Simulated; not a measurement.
Level of theory: DFT PBE, scalar-relativistic, plane waves, PAW. Cutoff 420 eV, Γ-centred meshes of about 0.25 Å⁻¹ or finer for metals and 0.3 Å⁻¹ for insulators (2π included), Gaussian smearing. No spin polarisation.

Relaxed structures of ScAgSbCl, with energies over the first row. Coordination counts Ag, Sb or Sc atoms around Cl (for each partner element, those within 1.25 times its shortest distance or 1.15 times the sum of covalent radii, where it is the nearest in units of that sum or under 1.3; a plus sign parts groups by distance over the sum of covalent radii).

```tsv
#	form	sites	V (Å³/atom)	coordination	ΔE (meV/atom)
1	R-3m	Sc 6c; Ag 6c; Sb 6c; Cl 6c	26.4	Cl 3	0
2	P4/nmm	Sc 2c; Ag 2b; Sb 2c; Cl 2a	21.3	Cl 4	39
3	P4mm	Sc 1a; Ag 1b; Sb 1b; Cl 1a	24.1	Cl 1+5	126
4	P3m1	Sc 1a; Ag 1a; Sb 1b; Cl 1c	28.2	Cl 3	142
5	P4/nmm	Sc 2a; Ag 2b; Sb 2c; Cl 2c	21.9	Cl 4	160
```

A further structure, relaxed alike:

```
Sc Ag Sb Cl
1.0
     3.35607    0.00000    0.00000
     0.00000    5.00376    0.00000
     0.00000    0.00000    5.41340
Sc Ag Sb Cl
1 1 1 1
Cartesian
  0.0000 0.0000 2.7067
  0.0000 2.5019 0.0000
  1.6780 0.0000 0.0000
  0.0000 2.5019 2.7067
```

**Question.** Place it among the others.

**Answer.** It is the highest, 191 meV/atom above row 1, with space group Pmmm (No. 47) and 22.7 Å³/atom. Counting Ag, Sb or Sc atoms around Cl, this cell has Cl 2+2 and row 1 has Cl 3. Around Sc lie 2 Cl at 2.50 Å and 4 Sb at 3.18 Å; Ag is surrounded by 2 Cl at 2.71 Å and 4 Sb at 3.01 Å; Sb has 4 Ag at 3.01 Å, 4 Sc at 3.18 Å and 2 Sb at 3.36 Å; Cl is surrounded by 2 Sc at 2.50 Å and 2 Ag at 2.71 Å.

No dispersion correction is applied, so the spacing and binding between layers, chains or molecules are poorly described (R-3m, P3m1), and this can change margins and order among such cells. Spin–orbit coupling, which can matter for Sb, is left out. Trial moments fell under 0.15 μB along the way in P4/nmm, P4mm and Pmmm; another start might hold them. With atoms moved at random, row 1 and row 2 came back. Row 3, row 4, row 5 and the further cell had no clear such test and can be saddle points.

Wall-clock times with 4 to 8 atoms in the input, where recorded: PBE single point (8 runs), 17 to 34 s each; PBE cell relaxation (6 runs), 50 s to 4.8 min each. They ran on one thread of Intel Xeon at 2.7 GHz. Launch command: `dft run input.yaml --threads 1 --pin off --max-ram 2560MiB --backend cpu --events-out ev --progress --plain --runs-dir out`. The times give a sense of scale, and aren't a controlled comparison. The hosts were shared, so the times are rough. The program was a development build.
